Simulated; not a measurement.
# One structure, 3 elements: Sr3Ni, Sr3Pd, Sr3Pt

Plane-wave DFT with scalar-relativistic PAW potentials, cutoff 420 eV, Γ-centred meshes chosen by cell and gap, Gaussian smearing with energies taken to zero width. Every cell was relaxed (cell and atoms) in a run of its own, within the symmetry of its start. Functional: PBE.

All members share space group Pm-3n and the same sites; only the element on one set of sites changes (Ni, Pd, Pt). Members needn't be the stable form of their composition. Energies over the elements, where given, are against the elements' standard states in the same functional (H₂, N₂, O₂ and halogens uncorrected, Hg as a solid). The first member:

Space group Pm-3n (No. 223). a = 6.691 Å, b = 6.691 Å, c = 6.691 Å, α = 90.00°, β = 90.00°, γ = 90.00°
| atom | site | symmetry | x | y | z |
| --- | --- | --- | --- | --- | --- |
| Sr | 6c | -4m.2 | 0.0000 | 0.5000 | 0.2500 |
| Ni | 2a | m-3. | 0.0000 | 0.0000 | 0.0000 |

| compound | V (Å³/atom) | a (Å) | energy over elements (eV/atom) |
| --- | --- | --- | --- |
| Sr3Ni | 37.45 | 6.691 | 0.443 |
| Sr3Pt | 34.57 | 6.516 | -0.021 |

Problem. Predict the member with Pd.

Solution. V (Å³/atom) 37.44, a (Å) 6.691, energy over elements (eV/atom) 0.056. Interpolating linearly in period between Ni and Pt would give 36.01 Å³/atom (3.8 % too small), with 0.211 eV/atom over the elements. Over the whole series the volume shrinks at each step down the group; all are metallic on the mesh; binding against the elements strengthens. Pt is no larger than Pd here (34.57 against 37.44 Å³/atom), as one expects from the lanthanide contraction and relativistic shrinking of 6s.

Spin-orbit coupling is left out, which matters for the bands of heavy elements. Spin polarisation was left out, and a magnetic state may lie lower.

Run times: 7 timed runs behind this needed 2.9 to 94 s of wall time each (median 17 s), on one thread of Arm Neoverse V1 or Arm Neoverse V2 (where recorded). Launch command of the longest: `dft run input.yaml --threads 1 --pin off --max-ram 2560MiB --backend cpu --events-out ev --progress --plain --runs-dir out`. Some hosts were shared, so the times are rough. The program was a development build.
